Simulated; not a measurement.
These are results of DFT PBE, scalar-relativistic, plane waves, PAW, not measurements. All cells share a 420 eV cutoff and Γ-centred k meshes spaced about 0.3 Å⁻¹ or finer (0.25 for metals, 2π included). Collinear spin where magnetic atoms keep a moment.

Temperature and zero-point effects are left out.

Two relaxed structures of MnB₄W:

1. (ferromagnetic moments up to 2.2 μB)

Space group Pmmm (No. 47). a = 3.038 Å, b = 3.099 Å, c = 5.319 Å, α = 90.00°, β = 90.00°, γ = 90.00°
| atom | site | symmetry | x | y | z |
| --- | --- | --- | --- | --- | --- |
| Mn | 1a | mmm | 0.0000 | 0.0000 | 0.0000 |
| B | 2r | mm2 | 0.0000 | 0.5000 | 0.6746 |
| B | 2t | mm2 | 0.5000 | 0.5000 | 0.8396 |
| W | 1d | mmm | 0.5000 | 0.0000 | 0.5000 |

2. (ferromagnetic moments up to 2.0 μB)

Space group P6/mmm (No. 191). a = 3.009 Å, b = 3.009 Å, c = 6.309 Å, α = 90.00°, β = 90.00°, γ = 120.00°
```json
{"atom": "Mn", "site": "1a", "symmetry": "6/mmm", "x": "0.0000", "y": "0.0000", "z": "0.0000"}
{"atom": "B", "site": "4h", "symmetry": "3m.", "x": "0.6667", "y": "0.3333", "z": "0.7640"}
{"atom": "W", "site": "1b", "symmetry": "6/mmm", "x": "0.0000", "y": "0.0000", "z": "0.5000"}
```

Question: Which placement of the atoms is lower in energy, and by how much?

Answer: Cell 2 is lower, by 46 meV/atom. The two share one framework of sites and differ in which element sits where. Cell 1 has space group Pmmm (No. 47), 8.3 Å³/atom and no gap on its mesh; cell 2 has space group P6/mmm (No. 191), 8.2 Å³/atom and no gap. Counting B atoms around Mn and W (those within 1.25 times the shortest such distance or 1.15 times the sum of covalent radii), cell 1 and cell 2 both have Mn 12, W 12. Cell 1 and cell 2 both hold B–B nets. In cell 1, Mn is surrounded by 12 B at 2.32–2.33 Å, 4 Mn at 3.04–3.10 Å and 4 W at 3.06 Å; around B on its first site lie 3 B at 1.75–1.86 Å, 2 Mn at 2.32 Å and 4 W at 2.36 Å; W has 12 B at 2.36–2.38 Å, 4 W at 3.04–3.10 Å and 4 Mn at 3.06 Å; 1 more site not described. In cell 2, Mn is surrounded by 12 B at 2.29 Å, 6 Mn at 3.01 Å and 2 W at 3.15 Å; around B lie 3 B at 1.74 Å, 3 Mn at 2.29 Å and 3 W at 2.41 Å; W has 12 B at 2.41 Å, 6 W at 3.01 Å and 2 Mn at 3.15 Å. Both come from trial cells of a structure search, whose lowest cell (P-6m2, 8.5 Å³/atom) lies 117 meV/atom below the lower of the two.

Spin–orbit coupling, which can matter for W, is left out. Another magnetic order may lie lower. Cells relaxed within their symmetry can be saddle points.

Run times: 3 of the runs behind this (PBE cell relaxation; inputs of 6 to 12 atoms) took 71 s to 7.3 min of wall time each, on one thread of Intel Xeon 6975P-C (Granite Rapids). Launch command: `dft run input.yaml --threads 1 --pin off --max-ram 2560MiB --backend cpu --events-out ev --progress --plain --runs-dir out`. The hosts were shared with other jobs. The program was a development build.
